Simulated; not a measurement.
input.yaml

```yaml
crystal:
  lattice:
    - [2.2058295862, 0.0, 0.0]
    - [0.0, 2.2058295862, 0.0]
    - [0.0, 0.0, 2.2058295862]
  atoms:
    - { symbol: Fe, position: [0.0, 0.0, 0.0] }
hamiltonian:
  xc: blyp
  pseudopotentials:
    kind: paw
    paw:
      Fe: "pseudopotentials/Fe.paw"
basis:
  ecutwfc: 420
  fft_grid_basis: typed
kpoints:
  mp_grid: { grid: [15, 15, 15], shift: [0, 0, 0] }
magnetization:
  spin_polarized: false
scf:
  occupations: { method: fermi_dirac, width: 0.1 }
  lower_state_search: "off"
output:
  stress: true
```

and its output:

```
Engine: dft, x86_64-unknown-linux-gnu
Pseudopotentials: kind: paw
Pseudopotential: Fe, paw, valence charge 16, recommended cutoff 420 eV (normal) 
Functional definition: BLYP
  parameter beta = 0.0042
  parameter a = 0.04918
  parameter b = 0.132
  parameter c = 0.2533
  parameter d = 0.349
  exchange = b88_x(beta = beta)
  correlation = lyp_c(a = a, b = b, c = c, d = d)
Crystal: 1 atoms, lattice volume = 10.733 Å³
Basis set: ecut = 420 eV, 203 PW (Γ), exchange–correlation on 30×30×30 points (8 copies of the dense FFT grid, shifted against one another)
Bands: 12, of which v1, the nominal top of the filled ones, is band 8 counted from 1 (7 counted from 0)
Symmetry: 48 space group operations
Space group: Pm-3m (ITA 221), of the structure as read, at distance tolerance 2.2e-5 Å
k-points: 120 of 3375
Non-local potential: Fe, projectors of the file, l = 0: 3, l = 1: 2, l = 2: 3, l = 3: 1
PAW form: soft (Blöchl's): semilocal exchange-correlation on the pseudo side does not see the compensation charge
PAW frozen core: Fe, regenerated for the run's functional, and the local potential with it (the file was generated under x = pbe(κ = 0.804, μ = 0.2195149727645171), c = pbe(β = 0.06672455060314922))
PAW one-centre angular grid: Fe, 590 points (default); XC on 64 Gauss nodes
Initial density: superposition of atomic densities (neutral atoms: chi_scale 0, normalization atom), corrected by the library's trained network
Initial wavefunctions: pseudopotential atomic-orbital guess
Functional: x = b88, c = lyp
SCF iter   1: F=—  HF=-4487.128577 eV  |F-HF|=—  |Δ(HF+E_count)|=         —  Δρ=1.94e-2  dr2=3.17e-2  ethr=1.77e-3  ⟨swp⟩=4.8  Hψ=7305  notcnv=0
SCF iter   2: F=—  HF=-4487.124063 eV  |F-HF|=—  |Δ(HF+E_count)|=   4.51e-3  Δρ=1.06e-2  dr2=1.06e-2  ethr=1.98e-4  ⟨swp⟩=1.7  Hψ=2557  notcnv=0
SCF iter   3: F=—  HF=-4487.121721 eV  |F-HF|=—  |Δ(HF+E_count)|=   2.34e-3  Δρ=1.29e-3  dr2=1.44e-4  ethr=6.61e-5  ⟨swp⟩=1.5  Hψ=1603  notcnv=0
SCF iter   4: F=—  HF=-4487.121685 eV  |F-HF|=—  |Δ(HF+E_count)|=   3.65e-5  Δρ=2.13e-4  dr2=2.14e-6  ethr=8.97e-7  ⟨swp⟩=2.3  Hψ=2017  notcnv=0
SCF iter   5: F=—  HF=-4487.121658 eV  |F-HF|=—  |Δ(HF+E_count)|=   2.64e-5  Δρ=2.80e-5  dr2=4.36e-8  ethr=1.34e-8  ⟨swp⟩=2.0  Hψ=1947  notcnv=0
SCF iter   6: F=-4487.121658 eV  HF=-4487.121658 eV  |F-HF|=5.55e-11  |Δ(HF+E_count)|=   1.22e-9  Δρ=2.11e-6  dr2=1.75e-10  ethr=2.73e-10  ⟨swp⟩=2.5  Hψ=4851  notcnv=0
SCF 1 converged in 6 iterations: F = -4487.121658 eV  dr2 = 1.75e-10
SCF converged after 6 iterations
Free energy (F): -4487.121658 eV
Harris-Foulkes:  -4487.121658 eV  (|F-HF|=5.55e-11)
Internal energy: -4487.054720 eV  (E = F + TS)
E sigma→0 (E₀):  -4487.088189 eV
Entropy (-TS):   -0.066938 eV (-66.938 meV/atom)
Fermi energy:    20.592559 eV
--- Per-component energies (eV) ---
  E_band       = -183.824007
  E_kinetic    = 359.107476
  E_local      = -2085.872521  (includes V_loc(G=0)·N_el)
  E_nonlocal   = 216.143750
  E_hartree    = 888.941953
  E_xc         = -117.437933
  E_vxc        = -150.946544  (∫ρ·V_xc dr)
  E_paw        = -1377.149293  (= ΣΔE_a)
  E_vpaw       = -300.140102  (= ΣTr[D̂ρ^β])
  E_aug_tail   = 0.000619  (compensation charges beyond the density's cutoff)
  E_ewald      = -2370.798721
  E_core_change = 0.009949  (= ΣΔE_core)
  E_smearing   = -0.066938  (= −TS)
  E_closure    = 0.000000  (closes the sum)
  Σ components = -4487.121658   (vs F -4487.121658, Δ=0.00e0)
--- Stress (GPa, compression-positive) ---
       30.912114      -0.000000       0.000000
        0.000000      30.912114       0.000000
        0.000000       0.000000      30.912114
  P = ⅓ Tr σ = 30.9121 GPa (309.121 kbar)
```

Launched by

```sh
dft run input.yaml --threads 2 --pin off --max-ram 5120MiB --backend cpu --events-out ev --progress --plain --runs-dir out
```

On 2 threads of AMD EPYC 9R14 (Zen 4) (shared host) this took about 0.57 s of wall time and 0.83 s of CPU time.
